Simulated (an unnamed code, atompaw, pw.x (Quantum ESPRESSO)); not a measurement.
Se (Z = 34): does the PAW (atompaw) potential hold in the solid?

```json
{
 "Element": "selenium",
 "Generator": "atompaw 4.2.0.5",
 "Type": "PAW",
 "Functional": "PBE",
 "Relativity": "scalar-relativistic",
 "Frozen core": "[Ar] 3d10",
 "Valence charge": "6",
 "Reference configuration": "4s1.75 4p4.25",
 "Partial waves": "4s (bound): rc 1.40 bohr; 4s channel at 0.23 Ry: rc 1.40 bohr; 4p (bound): rc 2.00 bohr; 4p channel at 3.65 Ry: rc 2.00 bohr",
 "Local potential": "bessel scheme, radius 1.85 bohr",
 "Core correction": "smooth core density matched at 1.70 bohr",
 "Augmentation charge": "besselshape compensation charge, radius 1.95 bohr; PAW radius 2.00 bohr; waves and projectors: custom rrkj vanderbiltortho"
}
```

Atomic tests: cutoffs needed: 18 Ry and 35 Ry (the cutoffs (Ry, on a coarse ladder) from which the occupation-weighted sum of valence levels, in a spherical-Bessel basis at the reference potential, stays within 10 and 1 mRy of its value at 400 Ry); ghost test: no extra level below or beside the all-electron valence levels (s, p, d, f tested) (spherical-Bessel basis up to 400 Ry, 20 bohr box); lowest eigenvalue of the overlap operator: 0.50 (s channel).

Crystal test: sc Se in pw.x 7.5, no spin, 12³ k-points, Fermi–Dirac smearing 0.01 Ry, cutoffs 45/450 Ry. The reference is all-electron LAPW (unnamed code) with the same functional, mesh and smearing; V0 and B0 come from Birch–Murnaghan fits to the pressures at five volumes. Errors are pseudo minus all-electron; Δ is the rms difference of the E(V) curves that follow from these fits, minima aligned, over ±6 % about the mean V0. Mesh and smearing are coarse, so the numbers serve the comparison and aren't converged zero-temperature values; the lattice is a test structure that the element need not adopt.

All-electron: a0 = 2.833 Å (V0 = 22.73 Å³/atom), B0 = 70.2 GPa.

Problem. How far does the potential miss the all-electron equation of state?

Solution. mean pressure error (GPa): -2.43; a0 (Å): 2.798; a0 error (%): -1.22; B0 error (%): +3.3; Δ (meV/atom): 12.8. This is a poor potential for the solid.

| V (Å³/atom) | P all-electron (GPa) | P pseudo (GPa) |
| --- | --- | --- |
| 21.692 | 3.66 | 0.75 |
| 22.263 | 1.54 | -1.11 |
| 22.834 | -0.31 | -2.72 |
| 23.405 | -1.91 | -4.11 |
| 23.976 | -3.30 | -5.30 |

Problem. At the middle volume, how do free energy and pressure move when the wave cutoff is lowered (ecutrho held at 450 Ry)?

Solution.

```tsv
cutoff (Ry)	shift of F (meV/atom)	shift of P (GPa)
20	+52.4	-1.92
27	+17.9	+0.04
36	+7.4	-0.21
```

Input at the middle volume:

```
&control
  calculation='scf', prefix='x', pseudo_dir='./', outdir='./tmp', tstress=.true., disk_io='none'
/
&system
  ibrav=0, nat=1, ntyp=1, ecutwfc=45, ecutrho=450, nbnd=10,
  occupations='smearing', smearing='fd', degauss=0.01
/
&electrons
  conv_thr=1e-09, mixing_beta=0.4, electron_maxstep=70
/
ATOMIC_SPECIES
Se 1.0 Se.UPF
CELL_PARAMETERS angstrom
  2.83700869 0.00000000 0.00000000
  0.00000000 2.83700869 0.00000000
  0.00000000 0.00000000 2.83700869
ATOMIC_POSITIONS crystal
Se 0.0000 0.0000 0.0000
K_POINTS automatic
12 12 12 0 0 0
```

```bash
pw.x < Se.scf.in > Se.scf.out
```

Lines of the output:

```
Message from routine setup:
     using ibrav=0 with symmetry is DISCOURAGED, use correct ibrav instead
     lattice parameter (alat)  =       5.3612  a.u.
     unit-cell volume          =     154.0915 (a.u.)^3
     number of electrons       =         6.00
     number of Kohn-Sham states=           10
     kinetic-energy cutoff     =      45.0000  Ry
     charge density cutoff     =     450.0000  Ry
     scf convergence threshold =      1.0E-09
     Exchange-correlation= SLA PW PBX PBC
     number of k points=    84  Fermi-Dirac smearing, width (Ry)=  0.0100
     negative rho (up, down):  2.141E-02 0.000E+00
     iteration #  1     ecut=    45.00 Ry     beta= 0.40
     negative rho (up, down):  2.009E-02 0.000E+00
     total energy              =    -189.33064327 Ry
     estimated scf accuracy    <       0.00134428 Ry
     iteration #  2     ecut=    45.00 Ry     beta= 0.40
     negative rho (up, down):  1.812E-02 0.000E+00
     total energy              =    -189.33078471 Ry
     estimated scf accuracy    <       0.00047202 Ry
     iteration #  3     ecut=    45.00 Ry     beta= 0.40
     negative rho (up, down):  1.794E-02 0.000E+00
     total energy              =    -189.33080324 Ry
     estimated scf accuracy    <       0.00000570 Ry
     iteration #  4     ecut=    45.00 Ry     beta= 0.40
     negative rho (up, down):  1.794E-02 0.000E+00
     total energy              =    -189.33080373 Ry
     estimated scf accuracy    <       0.00000004 Ry
     iteration #  5     ecut=    45.00 Ry     beta= 0.40
     negative rho (up, down):  1.794E-02 0.000E+00
     total energy              =    -189.33080374 Ry
     estimated scf accuracy    <          7.8E-09 Ry
     iteration #  6     ecut=    45.00 Ry     beta= 0.40
     negative rho (up, down):  1.794E-02 0.000E+00
     the Fermi energy is     7.1083 ev
!    total energy              =    -189.33080374 Ry
     estimated scf accuracy    <          8.0E-11 Ry
     smearing contrib. (-TS)   =      -0.00240556 Ry
     The total energy is F=E-TS. E is the sum of the following terms:
     one-electron contribution =       4.22097286 Ry
     hartree contribution      =       1.27388440 Ry
     xc contribution           =      -5.38407800 Ry
     ewald contribution        =     -19.05231880 Ry
     one-center paw contrib.   =    -170.38685865 Ry
     convergence has been achieved in   6 iterations
     negative rho (up, down):  1.794E-02 0.000E+00
          total   stress  (Ry/bohr**3)                   (kbar)     P=      -27.16
     Message from routine punch:
     Nothing written, as per user request (disk_io='none')
```

The run at the middle volume (84 k-points, 6 iterations) took about 6.1 s on one core of a shared host (AMD EPYC 7R43 64-Core Processor, 256 threads, 1004 GiB, load 88).
